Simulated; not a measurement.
Structure: AlB2Sb3 as one 6-atom ordering (P3m1) on the zincblende lattice, at its r2SCAN minimum. Space group P3m1 (No. 156), trigonal; a = 3.910 Å, c = 9.825 Å in the conventional setting, 21.69 Å³ an atom. Around B lie 4 Sb at 2.29–2.37 Å; around B lie 4 Sb at 2.28–2.37 Å; around Al lie 4 Sb at 2.53–2.67 Å; around Sb lie 4 B at 2.28–2.37 Å; around Sb lie 3 B at 2.37 Å and 1 Al at 2.67 Å; around Sb lie 1 B at 2.29 Å and 3 Al at 2.53 Å.

```
B Al Sb
1.0
     3.91044    0.00000    0.00000
    -1.95522    3.38654    0.00000
     0.00000    0.00000    9.82531
B Al Sb
2 1 3
Direct
  0.00000 0.00000 0.98669
  0.66667 0.33333 0.68329
  0.33333 0.66667 0.33679
  0.66667 0.33333 0.91489
  0.33333 0.66667 0.60884
  0.00000 0.00000 0.21951
```

3 runs of a PAW code on this cell differ in the functional (and in the settings that go with it). Levels are in eV from each run's valence top; v1 is the last filled band, c1 the first empty one.

Run A, mean stress -1.0 GPa (compression positive):
```
point     v2     v1    c1    c2
    Γ   0.00   0.00  0.66  0.87
    M  -3.23  -1.93  0.46  0.87
    K  -3.36  -3.07  1.36  1.41
    A  -0.15  -0.15  0.65  1.19
    L  -2.41  -1.72  0.77  0.88
    H  -3.99  -3.77  2.56  2.77
```

Run B, mean stress +1.2 GPa (compression positive):
```
point     v2     v1     c1    c2
    Γ   0.00   0.00   0.06  0.21
    M  -3.01  -1.77  -0.01  0.34
    K  -3.09  -2.84   0.81  0.86
    A  -0.15  -0.15   0.05  0.52
    L  -2.24  -1.58   0.23  0.32
    H  -3.68  -3.49   1.91  2.15
```

Run C, mean stress 0.0 GPa (compression positive):
```
point     v2     v1    c1    c2
    Γ   0.00   0.00  0.23  0.41
    M  -3.14  -1.87  0.14  0.54
    K  -3.23  -2.99  0.99  1.06
    A  -0.16  -0.16  0.22  0.71
    L  -2.35  -1.67  0.40  0.50
    H  -3.83  -3.66  2.17  2.41
```

Q: Match the runs to PBE, r2SCAN, HSE06.

A: A is HSE06, B is PBE, C is r2SCAN. In order of the gap: PBE none (overlap 0.01), r2SCAN 0.13, HSE06 0.46 eV.

Note: simulated data, non-magnetic, for a generated structure that need not be the stable one.

No spin-orbit coupling is included; it can move band edges with weight on the heavy atoms by tenths of an eV.

The program warns that its thresholds are loose for a hybrid's stress.

Gaps or overlaps of about a tenth of an eV are at the limit of these meshes: between the points read a gap can be smaller or closed.

The meshes of the hybrids are coarse, so their gaps aren't converged to the digits shown.

Wall times with 6 atoms in the input: PBE band structure, 18 s; r2SCAN single point, 27 s; r2SCAN relaxation, 65 s; PBE relaxation, 86 s; HSE06 single point, 3.6 min. They ran on 4 threads of AMD EPYC (Zen 3). Launch command: `dft run input.yaml --threads 4 --pin off --max-ram 6451MiB --backend cpu --events-out ev --progress --plain --runs-dir out`. Each time covers all that its run computed. The hosts were shared with other jobs. The program was a development build.
